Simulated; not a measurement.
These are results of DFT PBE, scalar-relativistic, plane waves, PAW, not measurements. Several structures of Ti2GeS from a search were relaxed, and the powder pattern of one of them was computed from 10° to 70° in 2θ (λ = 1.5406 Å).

Cu Kα1 powder pattern (kinematic, no thermal factors).
| 2θ (°) | relative intensity |
| --- | --- |
| 14.58 | 3 |
| 29.39 | 13 |
| 30.31 | 2 |
| 32.95 | 27 |
| 36.98 | 100 |
| 42.06 | 5 |
| 44.76 | 5 |
| 47.94 | 18 |
| 52.12 | 37 |
| 54.42 | 1 |
| 54.45 | 15 |
| 60.96 | 2 |
| 61.02 | 5 |
| 63.05 | 4 |
| 65.62 | 17 |
| 69.16 | 1 |

Problem. Which structure gives it?
A.

```
Ti Ge S
1.0
     3.50686    0.00000    0.00000
    -1.75343    3.03703    0.00000
     0.00000    0.00000   12.13767
Ti Ge S
4 2 2
Direct
  0.33333 0.66667 0.10822
  0.66667 0.33333 0.60822
  0.66667 0.33333 0.89178
  0.33333 0.66667 0.39178
  0.33333 0.66667 0.75000
  0.66667 0.33333 0.25000
  0.00000 0.00000 0.50000
  0.00000 0.00000 0.00000
```

B.

```
Ti Ge S
1.0
     3.14794    0.00000    0.00000
    -1.57397    2.72620    0.00000
     0.00000    0.00000    7.31519
Ti Ge S
2 1 1
Direct
  0.33333 0.66667 0.27805
  0.33333 0.66667 0.72195
  0.66667 0.33333 0.00000
  0.00000 0.00000 0.50000
```

C.

```
Ti Ge S
1.0
     3.59116    0.00000    0.00000
     0.00000    3.59116    0.00000
     0.00000    0.00000    5.08334
Ti Ge S
2 1 1
Direct
  0.00000 0.00000 0.00000
  0.50000 0.50000 0.50000
  0.50000 0.50000 0.00000
  0.00000 0.00000 0.50000
```

Solution. A. Its strongest line, at 2θ = 36.98°, has d = λ/(2 sin θ) = 2.429 Å and is the (1 0 3) reflection of the conventional P6_3/mmc cell with a = 3.507 Å, c = 12.138 Å. The others have their strongest lines at 35.3° (P4/mmm); 41.3° (P-6m2). In energy it is the lowest of those shown.

These are computed cells and needn't be stable.

Cost: 3 of the runs behind this (PBE cell relaxation; inputs of 4 to 8 atoms) took 31 to 76 s of wall time each, on one thread of Intel Xeon 6975P-C (Granite Rapids). Launch command: `dft run input.yaml --threads 1 --pin off --max-ram 2560MiB --backend cpu --events-out ev --progress --plain --runs-dir out`. The hosts were shared with other jobs. The program was a development build.
